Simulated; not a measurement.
All numbers below come from an electronic-structure code, DFT PBE, scalar-relativistic, plane waves, PAW. Settings: cutoff 420 eV, Γ-centred meshes spaced at most about 0.3 Å⁻¹, and about 0.25 Å⁻¹ or finer for metals (2π included), Gaussian smearing. No spin polarisation.

All energies are static (0 K, no zero-point motion).

Two relaxed structures of BeSe5:

A.

```
CELL_PARAMETERS angstrom
9.26365 0.00000 0.00000
-4.63183 8.02256 0.00000
0.00000 0.00000 2.67566
ATOMIC_POSITIONS crystal
Be 0.00000 0.00000 0.00000
Se 0.33333 0.66667 0.00000
Se 0.66667 0.33333 0.00000
Se 0.50000 0.00000 0.00000
Se 0.00000 0.50000 0.00000
Se 0.50000 0.50000 0.00000
```

B.

```
CELL_PARAMETERS angstrom
3.46452 2.00024 3.05707
-3.46452 2.00024 3.05707
0.00000 -4.00049 3.05707
ATOMIC_POSITIONS crystal
Be 0.50000 0.50000 0.50000
Se 0.50000 0.50000 0.00000
Se 0.15183 0.15183 0.15183
Se 0.00000 0.50000 0.50000
Se 0.50000 0.00000 0.50000
Se 0.84816 0.84816 0.84816
```

Question: Which is lower in energy, and by how much?

Answer: B is lower, by 0.43 eV/atom. A has space group P6/mmm (No. 191), 33.1 Å³/atom and no gap on its mesh; B has space group R-3m (No. 166), 21.2 Å³/atom and no gap. Counting Se atoms around Be (those within 1.25 times the shortest such distance or 1.15 times the sum of covalent radii, 1.27 where that leaves under three; a plus sign parts nearer from farther groups; the shortest distance is added where it exceeds 1.18 times the sum of covalent radii), A has Be 6+18 from 4.6 Å and B has Be 6. B holds Se–Se nets (shortest 2.60 Å); in A the shortest Se–Se distance is 2.67 Å, near bonding range too. The denser one is the lower, and pressure would at first widen the difference. Even the lower one lies +0.18 eV/atom against the reference forms of the elements (uncorrected), so neither is stable at this level. Both come from invented guesses.

Cells relaxed within their symmetry can be saddle points.
